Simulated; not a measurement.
## A series in volume per atom on La₃In

All results are calculated. Plane-wave density functional theory, PAW datasets, Gaussian smearing 0.05 eV: one cell with all forces under 0.002 eV/angstrom; stress (xx yy zz yz xz xy) and pressure positive in compression; spin moments; energy counted from the lowest of this functional's runs near zero pressure.

Cell of the first row (space group Pm-3m, No. 221):
```
CELL_PARAMETERS angstrom
4.89520 0.00000 0.00000
0.00000 4.89520 0.00000
0.00000 0.00000 4.89520
ATOMIC_POSITIONS crystal
La 0.00000 0.50000 0.50000
La 0.50000 0.50000 0.00000
La 0.50000 0.00000 0.50000
In 0.00000 0.00000 0.00000
```

Settings of every row: functional BLYP; exact exchange fraction 0; fraction rule fixed; exchange screening 0 Å⁻¹; dispersion D3(BJ); spin treatment none; moment partition spheres; spin axis none; wave cutoff 420 eV; k mesh 6x6x6; SCF start atoms; lower state search light; symmetry use detected.

Atom first moment, atom hubbard u: 0 on all atoms.

Limits: no spin-orbit coupling, which matters for these elements.

| row | volume per atom (Å³) | dispersion energy (meV per atom) | pressure (GPa) | energy above zero pressure cell (meV per atom) |
| --- | --- | --- | --- | --- |
| 1 | 29.326 | -1168 | 2.04 | 7.51 |
| 2 | 29.937 | -1143 | 0.97 | 1.82 |
| 3 | 30.548 | -1119.1 | 0.01 | 0 |
| 4 | 31.159 | ? | ? | ? |
| 5 | 31.77 | -1074.1 | -1.65 | 6.52 |
| 6 | 32.248 | -1057.5 | -2.21 | 12.31 |
| 7 | 32.879 | -1036.4 | -2.88 | 22.43 |

Question: what dispersion energy and pressure should row 4 give?

Worked fit of dispersion energy. Take u = (V_r/V)^(2/3) − 1 with V_r = 31.159 Å³ an atom, which is twice the finite (Eulerian) strain; such expansions in the strain, on which the Birch-Murnaghan equation of state is built, carry the rest volume and the bulk modulus. The shown rows have u = 0.04125, 0.02703, 0.01329, -0.01286, -0.02264, -0.03519. Least squares give dispersion energy = −1096.12 − 1718.4 × u − 587 × u² meV per atom; a straight line predicts inner rows, each left out in turn, worse (root mean square 0.31 against 0.038 meV per atom). All shown rows lie on it to the printed digit. The withheld row has u = 0, so the fit gives −1096.12 − 1718.4 × (0) − 587 × (0)² = -1096.1 meV per atom.

The calculation gave -1096.1 meV per atom. The fit meets it to the printed digit.

Worked fit of pressure. Take u = (V_r/V)^(2/3) − 1 with V_r = 31.159 Å³ an atom, which is twice the finite (Eulerian) strain; such expansions in the strain, on which the Birch-Murnaghan equation of state is built, carry the rest volume and the bulk modulus. The shown rows have u = 0.04125, 0.02703, 0.01329, -0.01286, -0.02264, -0.03519. Least squares give pressure = −0.864 + 63.32 × u + 171 × u² GPa; a straight line predicts inner rows, each left out in turn, worse (root mean square 0.091 against 0.0027 GPa). All shown rows lie on it to the printed digit. The pressure vanishes at u = 0.0132, or V = 30.55 Å³ an atom, and there the bulk modulus at fixed shape and fractions is B = −V dP/dV = (2/3)(1 + u) dP/du = 45.8 GPa. The withheld row has u = 0, so the fit gives −0.864 + 63.32 × (0) + 171 × (0)² = -0.86 GPa.

The calculation gave -0.86 GPa. The fit meets it to the printed digit.

The other values of row 4: energy above zero pressure cell 1.68 meV per atom.

Timing: 7 timed runs behind this (inputs of 4 atoms) took 1.3 to 1.5 s of wall time each (median 1.4 s), on 4 threads of Arm Neoverse V2. Launch command: `dft run input.yaml --threads 4 --pin off --max-ram 6144MiB --backend cpu --events-out ev --progress --plain --runs-dir out`. The hosts were shared with other jobs. The program was a development build.
